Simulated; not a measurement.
YSi in the CsCl-type structure

Computed with an electronic-structure code (plane waves, PAW, 420 eV cutoff): PBE with spin–orbit coupling, two-component spinors, 10×10×10 k-mesh, Gaussian smearing of 0.05 eV. The datasets are the program's generated set soft_2.

```cif
data_structure
_symmetry_space_group_name_H-M 'Pm-3m'
_symmetry_Int_Tables_number 221
_cell_length_a 3.5404
_cell_length_b 3.5404
_cell_length_c 3.5404
_cell_angle_alpha 90.000
_cell_angle_beta 90.000
_cell_angle_gamma 90.000
_cell_volume 44.38
loop_
_atom_site_label
_atom_site_type_symbol
_atom_site_symmetry_multiplicity
_atom_site_Wyckoff_symbol
_atom_site_fract_x
_atom_site_fract_y
_atom_site_fract_z
_atom_site_occupancy
Y1 Y 1 a 0.00000 0.00000 0.00000 1
Si1 Si 1 b 0.50000 0.50000 0.50000 1
```

The structure was built from a prototype; whether the compound forms in it isn't claimed.

The pressure at this geometry is 0.0 GPa.

**Question.** Which orbitals carry the states at the Fermi level, and how many states are there?

**Answer.** Within 0.1 eV of it: Si 3p 47 %, Y 4d 44 % (shares among the projected shells; no valence p shell of Y is among them). The Fermi level sits on a steep edge: the density of states is 1.5, 2.3 and 2.7 states/eV per cell at −0.1, 0 and +0.1 eV.

Density of states (tetrahedra, averaged over 0.3 eV; states/eV per cell of 2 atoms; energy in eV from the Fermi level):

```tsv
E (eV)	DOS
-5.80	0.06
-5.50	0.02
-5.20	0.00
-4.90	0.01
-4.60	0.12
-4.30	0.29
-4.00	0.43
-3.70	0.61
-3.40	1.42
-3.10	2.27
-2.80	1.44
-2.50	1.15
-2.20	1.31
-1.90	1.21
-1.60	1.14
-1.30	0.93
-1.00	1.06
-0.70	0.89
-0.40	0.86
-0.10	1.69
0.20	2.89
0.50	1.98
0.80	2.64
1.10	1.41
1.40	0.59
1.70	0.47
2.00	2.12
2.30	2.08
2.60	2.12
2.90	1.33
3.20	0.92
3.50	1.33
```

With 15 valence electrons in the calculation's cell and no magnetic order, the Kramers pairs of bands, two electrons each, can't all be full or empty: band theory demands a metal. (Only strong correlation, outside this picture, could make a Mott insulator of it.)

Wall time of the runs with 2 atoms in the input: PBE single point, 6.7 s; PBE single point with spin-orbit coupling, 7 s. They ran on 2 threads of Arm Neoverse V2. Launch command: `dft run input.yaml --threads 2 --pin off --max-ram 2662MiB --backend cpu --events-out ev --progress --plain --runs-dir out`. The times give a sense of scale, and aren't a controlled comparison. The hosts were shared, so the times are rough. The program was a development build.
